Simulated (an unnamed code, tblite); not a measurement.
## A script for SiSnH$_{2}$ (GFN2-xTB)

These are simulated results from tblite 0.8.0, not measurements. The cell was built from a prototype and was relaxed with r2SCAN in plane waves (unnamed code). It may be hypothetical. It is a single sheet, repeated along a and b, with vacuum along c. All runs are without spin polarisation.

In-plane lattice: a = 4.273 Å, b = 4.273 Å, γ = 120.0°; thickness between the outer nuclei 3.99 Å. Si is surrounded by 1 H at 1.49 Å and 3 Sn at 2.59 Å; Sn is surrounded by 1 H at 1.72 Å and 3 Si at 2.59 Å; H is surrounded by 1 Si at 1.49 Å; H is surrounded by 1 Sn at 1.72 Å.

tblite solves periodic systems at the zone centre alone, so the script builds a cluster of 3×3×1 conventional cells (36 atoms), which folds in a coarse mesh of k points.

The script, run.py:

```python
import json
from ase import Atoms
from ase.build import make_supercell
from ase.units import Bohr, GPa, Hartree
from tblite.interface import Calculator

atoms = Atoms(['Si', 'Sn', 'H', 'H'],
              cell=[[4.273315, 0.0, -0.0], [-2.136657, 3.700799, 0.0], [-0.0, 0.0, 31.605867]],
              scaled_positions=[[0.333333, 0.666667, 0.328188], [0.666667, 0.333333, 0.303684], [0.333333, 0.666667, 0.375396], [0.666667, 0.333333, 0.249289]],
              pbc=True)
cluster = make_supercell(atoms, [[3, 0, 0], [0, 3, 0], [0, 0, 1]])
calc = Calculator('GFN2-xTB', cluster.numbers, cluster.positions / Bohr, lattice=cluster.cell[:] / Bohr, periodic=cluster.pbc)
calc.set('temperature', 0.02 / Hartree)
calc.set('max-iter', 150)
res = calc.singlepoint()
levels = res.get('orbital-energies') * Hartree
nv = round(res.get('orbital-occupations').sum() / 2)
cells = len(cluster) // len(atoms)
out = {'energy_per_cell': res.get('energy') * Hartree / cells, 'homo': levels[nv - 1], 'lumo': levels[nv],
       'stress': (-res.get('virial') * Hartree / cluster.get_volume() / GPa).tolist(), 'charges': res.get('charges')[:len(atoms)].tolist(), 'electrons': 2 * nv / cells}
json.dump(out, open('results.json', 'w'))
for key, value in out.items():
    print(key, value)
```

Command: `python run.py`.

What it printed:

```
------------------------------------------------------------
  cycle        total energy    energy error   density error
------------------------------------------------------------
      1     -43.15585985528  -4.3307027E+01   4.1389787E-01
      2     -43.07041920244   8.5440653E-02   4.9772114E-01
      3     -43.15492476956  -8.4505567E-02   4.8465986E-01
      4     -43.66561267844  -5.1068791E-01   5.8068583E-02
      5     -43.74831215908  -8.2699481E-02   1.6339761E-02
      6     -43.75471799378  -6.4058347E-03   1.3731218E-02
      7     -43.75495823786  -2.4024409E-04   3.8286892E-03
      8     -43.75507416187  -1.1592401E-04   1.1529529E-03
      9     -43.75509963251  -2.5470641E-05   7.3985756E-04
     10     -43.75510191325  -2.2807350E-06   6.2664625E-04
     11     -43.75510343714  -1.5238867E-06   1.6136416E-04
     12     -43.75510344723  -1.0089572E-08   1.3326474E-04
     13     -43.75510346967  -2.2442251E-08   6.9720714E-05
     14     -43.75510348783  -1.8158872E-08   2.7934357E-05
     15     -43.75510349024  -2.4117597E-09   1.1190934E-05
------------------------------------------------------------

energy_per_cell -132.2930012898903
homo -9.176145800558185
lumo -8.408379020837335
stress [[-0.17421505342487142, 7.960784921313488e-06, 6.7592264261459035e-06], [7.960784921329088e-06, -0.17420407765931128, -4.1731644095670006e-06], [6.759226426107128e-06, -4.173164409555003e-06, -0.6146940511271375]]
charges [0.3145782733586091, -0.1743707710147417, -0.1133552216702296, -0.026851223120785583]
electrons 10.0
```

The cycle table is in hartree for the whole cluster, and the lines after it are in eV (the energy for one cell). The printed stress is in GPa and positive in compression, and the pressure is its mean diagonal, here averaged over the vacuum too.

GFN2-xTB gives a gap of 0.77 eV. On the same cell, plane-wave PBE (unnamed code, 12×12×1 k points and the special points) gives a gap of 1.38 eV and r2SCAN a gap of 1.67 eV; on shared hosts these took about 22 and 55 core-seconds on the 4-atom cell. Spin-orbit coupling, left out in all these runs, can cut or reorder the gap by tenths of an eV, up to about 1 eV with Pb or Bi. xTB was fitted to molecules, so gaps, charges and pressures of solids can be far off, and the gap also depends on the size of the cluster.

xTB was fitted mostly to molecules, and a small cluster samples few k points, so gaps, pressures and kinks along a curve can be far from a solid's.

Spin-orbit coupling is left out, which matters wherever the heavy atoms make up the band edges.
